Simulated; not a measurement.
ScRu2: settings compared

The command:

```bash
dft run input.yaml --threads 1 --pin off --max-ram 2560MiB --backend cpu --events-out ev --progress --plain --runs-dir out
```

The input file (plane waves):

```yaml
crystal:
  lattice:
    - [0.0, 3.139616, 0.0]
    - [3.139616, 0.0, 0.0]
    - [1.569808, 1.569808, -5.517356]
  atoms:
    - { symbol: Ru, position: [0.34, 0.34, 0.32] }
    - { symbol: Ru, position: [0.66, 0.66, 0.68] }
    - { symbol: Sc, position: [0.0, 0.0, 0.0] }
  symmetry: { tolerance: 0.0003 }
kpoints:
  mp_grid: { grid: [6, 6, 6], shift: [0, 0, 0] }
magnetization:
  spin_polarized: false
scf:
  occupations: { method: fermi_dirac }
hamiltonian:
  pseudopotentials: { kind: paw }
  xc: pbe
basis:
  ecutwfc: 420
output:
  forces: true
  stress: true
  eigenvalues: true
```

Origin of the cell: a known structure type with other elements, at an estimated volume, so it need not be a known compound.

The smearing width isn't typed, so it takes its default of 0.1 eV.

Output of this run (shortened):

```
Pseudopotentials: kind: paw
Pseudopotential: Ru, paw, valence charge 16, recommended cutoff 420 eV (normal), Ru.paw
Pseudopotential: Sc, paw, valence charge 11, recommended cutoff 420 eV (normal), Sc.paw
Functional definition: PBE
  exchange = pbe_x(kappa = kappa, mu = beta*pi^2/3)
  correlation = pbe_c(beta = beta)
Crystal: 3 atoms, lattice volume = 54.386 Å³
Basis set: ecut = 420 eV, 1079 PW (Γ), exchange–correlation on 48×48×80 points (8 copies of the dense FFT grid, shifted against one another)
Bands: 26, of which v1, the nominal top of the filled ones, is band 22 counted from 1 (21 counted from 0)
Symmetry: 16 space group operations
Space group: I4/mmm (ITA 139), of the structure as read, at distance tolerance 1.1e-3 Å
k-points: 30 of 216
[… 4 lines left out …]
Initial density: superposition of atomic densities (neutral atoms: chi_scale 0, normalization atom), corrected by the library's trained network
Functional: x = pbe(κ = 0.804, μ = 0.219515), c = pbe(β = 0.066725)
SCF iter   1: F=—  HF=-13892.710743 eV  Δρ=5.10e-3  dr2=2.11e-2
SCF iter   2: F=—  HF=-13892.708687 eV  Δρ=2.62e-3  dr2=7.19e-3
SCF iter   3: F=—  HF=-13892.707152 eV  Δρ=5.00e-4  dr2=2.87e-4
SCF iter   4: F=—  HF=-13892.707103 eV  Δρ=1.19e-4  dr2=7.14e-6
SCF iter   5: F=—  HF=-13892.707099 eV  Δρ=3.51e-5  dr2=8.66e-7
SCF iter   6: F=-13892.707099 eV  HF=-13892.707099 eV  Δρ=9.98e-6  dr2=3.43e-8
SCF 1 converged in 6 iterations: F = -13892.707099 eV  dr2 = 3.43e-8
SCF converged after 6 iterations
Free energy (F): -13892.707099 eV
Harris-Foulkes:  -13892.707099 eV  (|F-HF|=3.89e-10)
Internal energy: -13892.536654 eV  (E = F + TS)
E sigma→0 (E₀):  -13892.621876 eV
Entropy (-TS):   -0.170445 eV (-56.815 meV/atom)
Fermi energy:    15.130750 eV
--- Per-component energies (eV) ---
  E_band       = -443.273153
  E_kinetic    = 1282.639315
  E_local      = -3940.512807  (includes V_loc(G=0)·N_el)
  E_nonlocal   = 771.116203
  E_hartree    = 1302.906647
  E_xc         = -481.145889
  E_vxc        = -601.662635  (∫ρ·V_xc dr)
  E_paw        = -7877.742225  (= ΣΔE_a)
  E_vpaw       = -560.668487  (= ΣTr[D̂ρ^β])
  E_aug_tail   = -0.000368  (compensation charges beyond the density's cutoff)
  E_ewald      = -4949.797531
  E_smearing   = -0.170445  (= −TS)
  Σ components = -13892.707099   (vs F -13892.707099, Δ=0.00e0)
--- Forces (eV/Å), atoms counted from 1 ---
  atom   1  Ru     0.000000     0.000000    -1.426748
  atom   2  Ru     0.000000    -0.000000     1.426748
  atom   3  Sc     0.000000     0.000000     0.000000
  max |Σ_I F_I| component: 0.0 eV/Å
--- Stress (GPa, compression-positive) ---
      -14.179688       0.000000       0.000000
        0.000000     -14.179688       0.000000
        0.000000       0.000000     -24.200042
  P = ⅓ Tr σ = -17.5198 GPa (-175.198 kbar)
```

The same input was run again with these changes:

1. `accuracy` default → low; `scf.eigensolver.kind` default → davidson
2. `basis.ecutwfc` 420 → "700 eV"
3. `scf.lower_state_search` default → light
4. `hamiltonian.pseudopotentials` { kind: paw } → { kind: paw, source: jth }; `hamiltonian.hubbard` default → { sites: [{ species: Sc, l: d, u_eff: 3.0 }], double_counting: fll }; `scf.initial_density.chi_scale` default → 0.3

| run | end | SCF iterations | P (GPa) | max force component (eV/Å) | moment (μB) | ΔE(σ→0) (meV/atom) |
| --- | --- | --- | --- | --- | --- | --- |
| base | converged | 6 | -17.52 | 1.427 | – | 0 |
| 1 | converged | 6 | -17.52 | 1.427 | – | 0.00 |
| 2 | converged | 6 | -17.53 | 1.427 | – | -1.91 |
| 3 | converged | 6 | -17.52 | 1.427 | – | 0.00 |
| 4 | converged | 12 | -14.52 | 1.636 | – | – |

Energies are compared only where functional, datasets, charge and starting cell are the same.

Caveats of the base run: no moments, though an odd count or open d shells may carry them; the k mesh is coarse if the cell is a metal.

Run 4: the cutoff lies below the datasets' advice.

The base run took 1.5 s on 1 thread of Intel(R) Xeon(R) 6975P-C (Granite Rapids), with other jobs on the host, peak memory 0.48 GiB, from the program's own first density.
